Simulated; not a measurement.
**ZrN in the CsCl-type structure**

Method: PBEsol, scalar-relativistic; no spin polarisation; PAW, 420 eV, Γ-centred 12×12×12 mesh, 0.05 eV Gaussian smearing; PAW files: the program's generated set soft_2.

```yaml
crystal:
  lattice:
    - [2.80746, 0.00000, 0.00000]
    - [0.00000, 2.80746, 0.00000]
    - [0.00000, 0.00000, 2.80746]
  atoms:
    - { symbol: Zr, position: [0.00000, 0.00000, 0.00000] }
    - { symbol: N, position: [0.50000, 0.50000, 0.50000] }
```

The start was a prototype's sites filled with these elements. The Crystallography Open Database lists the compound in space group Fm-3m (rock salt), so this is a trial structure.

Path: Γ–X–M–Γ–R–X | R–M, with Γ = (0.000, 0.000, 0.000), X = (0.000, 0.500, 0.000), M = (0.500, 0.500, 0.000), R = (0.500, 0.500, 0.500) in reciprocal vectors of the calculation's cell.

Question: Is it a metal or an insulator, and if it has a gap, where are the band edges on this path?

Answer: A metal: bands cross the Fermi level.

Levels between -4 and 4 eV from the Fermi level at the path's named points:
```tsv
point	below E_F (eV)	above E_F (eV)
Γ	-2.55 -2.55 -0.76 -0.76 -0.76	
X	-2.54 -2.54 -1.39	
M	-3.48 -3.48 -0.84 -0.34	2.47 2.70 2.70
R
```

The calculation's cell holds 17 valence electrons, an odd number. Without magnetic order each band takes two, so one stays part-filled and the crystal must be a metal. (Only strong correlation, outside this picture, could make a Mott insulator of it.) A formal count (Zr⁴⁺, N³⁻) leaves 1 electron a formula unit beyond the anions' closed shells. It goes into the bands above the anion p states, which fits the metal found.

Spin polarisation wasn't tried.

Timing: the PBEsol single point behind this (2 atoms in its input) took 2.4 s of wall time on 4 threads (processor not recorded). The program was a development build.
